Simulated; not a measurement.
The cell below belongs to a search over invented structures; it isn't taken from experiment.

Input and command of a plane-wave DFT calculation:

```yaml
crystal:
  lattice:
    - [-1.8771643472, 1.8771643472, 4.8913162491]
    - [1.8771643472, -1.8771643472, 4.8913162491]
    - [1.8771643472, 1.8771643472, -4.8913162491]
  atoms:
    - { symbol: Ti, position: [0.0, 0.0, 0.0] }
    - { symbol: Sb, position: [0.6528634512, 0.6528634512, 0.0] }
    - { symbol: Sb, position: [0.3471365488, 0.3471365488, 0.0] }
basis:
  ecutwfc: 420
kpoints:
  mp_grid: { grid: [14, 14, 14] }
hamiltonian:
  xc: pbe
scf:
  occupations: { method: gaussian, width: 0.1 }
output:
  forces: true
  stress: true
  eigenvalues: true
  write_density: true
  write_potential: true
  elf: true
  volumetric_format: npy
relax:
  adjacent_minimum: "off"
  f_tol: 0.01
  max_steps: 30
  cell: { stress_tol: 0.1, fix: [volume] }
```

```bash
dft run input.yaml --threads 1 --pin off --max-ram 2560MiB --backend cpu --events-out ev --progress --plain --runs-dir out
```

Processor: Arm Neoverse V2, 1 thread, on a host shared with other jobs.

Question: How long does it run, and how much memory does it take?

Answer: About 2.9 min, peak memory 0.65 GiB. It solves 26 bands at 244 k points (after reduction by symmetry) with about 1333 plane waves, in 38 SCF iterations over 6 ionic steps.
